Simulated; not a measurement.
**SrPd₅: rattling a relaxed structure**

The cell was reached from a generator's guess, though it ends in a space group that the part of the Crystallography Open Database at hand lists for this formula.

All numbers below come from DFT PBE, scalar-relativistic, plane waves, PAW. Settings: cutoff 420 eV, Γ-centred mesh 6×6×8 on the computed 6-atom cell, Gaussian smearing of 0.10 eV; no spin polarisation.

The cell below (6 atoms, space group P6/mmm (No. 191)) is relaxed within its symmetry.

```cif
data_structure
_symmetry_space_group_name_H-M 'P 1'
_symmetry_Int_Tables_number 1
_cell_length_a 5.4597
_cell_length_b 5.4597
_cell_length_c 4.4339
_cell_angle_alpha 90.000
_cell_angle_beta 90.000
_cell_angle_gamma 120.000
_cell_volume 114.46
loop_
_atom_site_label
_atom_site_type_symbol
_atom_site_fract_x
_atom_site_fract_y
_atom_site_fract_z
_atom_site_occupancy
Sr1 Sr 0.00000 0.00000 0.00000 1
Pd1 Pd 0.66667 0.33333 0.00000 1
Pd2 Pd 0.50000 0.00000 0.50000 1
Pd3 Pd 0.50000 0.50000 0.50000 1
Pd4 Pd 0.00000 0.50000 0.50000 1
Pd5 Pd 0.33333 0.66667 0.00000 1
```

For the test a repeat of it with 12 atoms (edges 4.43, 5.46, 9.46 Å) was strained at random (σ = 1.5 % a component), the atoms were moved at random (σ = 0.05 Å), and all was relaxed again on a coarse 6×4×4 mesh (in the run’s order of axes) with 0.20 eV smearing, with no symmetry imposed.

Task: Does it come back?

Result: It returns, within 1 meV/atom of the unmoved cell on that mesh and with the same symmetry when read at 0.1 Å (Cmmm at 0.01 Å, so small strains and shifts remain). So it is stable against the distortions that fit this cell and that this random move excites. Modes that don't fit the cell aren't tested.

Wall time of the runs, where recorded: PBE single point (12 atoms), 90 s; PBE cell relaxation (2 runs, 6 to 12 atoms), 1.7 to 16 min each. They ran on one thread of Intel Xeon at 2.5 GHz (Skylake/Cascade Lake). Launch command: `dft run input.yaml --threads 1 --pin off --max-ram 2560MiB --backend cpu --events-out ev --progress --plain --runs-dir out`. Each time covers all that its run computed. The hosts were shared with other jobs. The program was a development build.
